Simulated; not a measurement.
Computed with DFT PBE, scalar-relativistic, plane waves, PAW. Settings: cutoff 420 eV, Γ-centred meshes spaced at most about 0.3 Å⁻¹, and about 0.25 Å⁻¹ or finer for metals (2π included), Gaussian smearing. No spin polarisation.

Each guess is relaxed in cell and atoms at zero pressure, on a coarse mesh first where it starts far from rest and then on a converged one. The steps can't lower the symmetry of the start, but it can rise. Energies are static (0 K, no zero-point motion).

Two unrelaxed guesses for TiSiMo₄:

A.

```
CELL_PARAMETERS angstrom
0.00000 3.78905 3.78905
3.78905 0.00000 3.78905
3.78905 3.78905 0.00000
ATOMIC_POSITIONS crystal
Ti 0.00000 0.00000 0.00000
Si 0.25000 0.25000 0.25000
Mo 0.62518 0.12447 0.62518
Mo 0.12447 0.62518 0.62518
Mo 0.62518 0.62518 0.62518
Mo 0.62518 0.62518 0.12447
```

B.

```
CELL_PARAMETERS angstrom
3.01363 0.00000 0.00000
-1.50682 2.60988 0.00000
0.00000 0.00000 11.87215
ATOMIC_POSITIONS crystal
Ti 0.33333 0.66667 0.50000
Si 0.33333 0.66667 0.00000
Mo 0.00000 0.00000 0.12088
Mo 0.66667 0.33333 0.37361
Mo 0.66667 0.33333 0.62639
Mo 0.00000 0.00000 0.87912
```

Problem. Which guess leads to the lower structure, and by how much?

Solution. B ends lower, by 153 meV/atom. A: F-43m at 18.1 Å³/atom → F-43m at 16.4 Å³/atom; B: P-6m2 at 15.6 Å³/atom → P-6m2 at 15.7 Å³/atom. Counting Mo or Ti atoms around Si (for each partner element, those within 1.25 times its shortest distance or 1.15 times the sum of covalent radii, where it is the nearest in units of that sum or under 1.3), the end of A has Si 16 and the end of B has Si 6. End of A. Conventional cell: a = 7.327 Å. Ti has 12 Mo at 3.04 Å and 4 Si at 3.17 Å; around Si lie 12 Mo at 3.04 Å and 4 Ti at 3.17 Å; Mo is surrounded by 6 Mo at 2.58–2.60 Å, 3 Si at 3.04 Å and 3 Ti at 3.04 Å. End of B. Conventional cell: a = 2.996 Å, c = 12.147 Å. Around Ti lie 6 Mo at 2.73 Å and 6 Ti at 3.00 Å; Si is surrounded by 6 Mo at 2.58 Å and 6 Si at 3.00 Å; around Mo on its first site lie 3 Si at 2.58 Å, 3 Mo at 2.68 Å and 6 Mo at 3.00 Å; 1 more site not described.

Ends held by symmetry can be saddle points. Even the lowest of the cells shown lies +0.06 eV/atom against the elements. Some candidate types were left out of the draw beforehand, so a known form may be missing.
